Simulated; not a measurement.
**ZrS2: the band gap up the ladder of functionals**

The task here is to estimate one member of a computed series from the others.

Code: an electronic-structure code. PAW datasets, plane waves. These are computed values for a spin-unpolarised cell that may be hypothetical; none is a measurement.

## The structure to begin with

The cell was relaxed beforehand with r2SCAN.

In-plane lattice: a = 3.578 Å, b = 3.578 Å, γ = 120.0°; thickness between the outer nuclei 3.13 Å. Zr has 6 S at 2.59 Å; S has 3 Zr at 2.59 Å.

The structure in full:

```xyz
3
Lattice="3.5778 0.0000 0.0000 -1.7889 3.0984 0.0000 0.0000 0.0000 30.9316" Properties=species:S:1:pos:R:3 pbc="T T F"
Zr    0.0000    2.0656    9.0000
S     1.7889    1.0328   10.5630
S     1.7889    1.0328    7.4370
```
The sheet repeats along a and b alone.

Set-up of the first run:

Input file input.yaml:

```yaml
crystal:
  lattice:
    - [3.5777657209, 0.0, 0.0]
    - [-1.7888828604, 3.0984360031, 0.0]
    - [0.0, 0.0, 30.9315500032]
  atoms:
    - { symbol: Zr, position: [0.3333333333, 0.6666666667, 0.2909650502] }
    - { symbol: S, position: [0.6666666667, 0.3333333333, 0.3414957844] }
    - { symbol: S, position: [0.6666666667, 0.3333333333, 0.240434316] }
  periodic: [true, true, false]
kpoints:
  mp_grid: { grid: [12, 12, 1] }
  band_path:
    path:
      - [0, 0, 0]
      - [0.5, 0, 0]
      - [0.3333333333333, 0.3333333333333, 0]
      - [0, 0, 0]
    npoints: 10
hamiltonian:
  xc: pbe
scf:
  occupations: { method: fermi_dirac, width: 0.02 }
  n_extra_bands: 4
output:
  forces: true
  stress: true
  eigenvalues: true
```

Command:

```console
$ dft run input.yaml --threads 2 --pin off --max-ram 20275MiB --backend cpu --events-out ev --progress --plain --runs-dir out
```

Steps of the session up to this table: Band structure with PBE; r2SCAN at the same geometry; Single point with HSE06; PBE+SOC; PBE0 at the same geometry; LDA at the same geometry; HSE06+SOC; Hartree-Fock at the same geometry; Single point with LC-ωPBE.

One of the session's tables, all rows but one given; the rest of the session is left out.

| level | gap (eV) |
| --- | --- |
| PBE | ? |
| r2SCAN | 1.27 |
| HSE06 | 1.80 |
| PBE+SOC | 0.96 |
| PBE0 | 2.52 |
| LDA | 0.85 |
| HSE06+SOC | 1.80 |
| Hartree-Fock | 7.90 |
| LC-ωPBE | 6.65 |

Estimate the missing values for PBE.

**Answer.** gap (eV): 0.97. In the column «gap (eV)» it lies between PBE+SOC (0.96) and r2SCAN (1.27).

Meshes: PBE 12×12×1, r2SCAN 12×12×1, HSE06 6×6×1, PBE+SOC 12×12×1, PBE0 6×6×1, LDA 12×12×1, HSE06+SOC 6×6×1, Hartree-Fock 6×6×1, LC-ωPBE 6×6×1.

What this shows: The gap runs from 0.85 eV (LDA) to 7.90 eV (Hartree-Fock). PBE reaches 54 % of the HSE06 value, and r2SCAN 70 %. PBE0 lies 0.71 eV above HSE06, which differs from it by screening the long-range exchange.

To keep in mind: Warnings in the runs' records: stress scf threshold loose, stress exchange threshold loose, xc potential rough in thin density.

Time and hardware: 9 timed runs behind this (inputs of 3 atoms) took 4.8 to 51 s of wall time each (median 20 s), on 2 threads of AMD EPYC 7R13 (Zen 3), plus one NVIDIA H100 GPU for 6 of the runs. Among them: LDA single point, 4.8 s on 2 threads; PBE band structure, 6.2 s on 2 threads; r2SCAN single point, 11 s on 2 threads; LC-wPBE single point, 20 s on one NVIDIA H100 GPU, with 2 threads; PBE0 single point, 21 s on one NVIDIA H100 GPU, with 2 threads; HSE06 single point, 36 s on one NVIDIA H100 GPU, with 2 threads. This isn't a like-for-like benchmark. The hosts were shared, and the program was a development build.
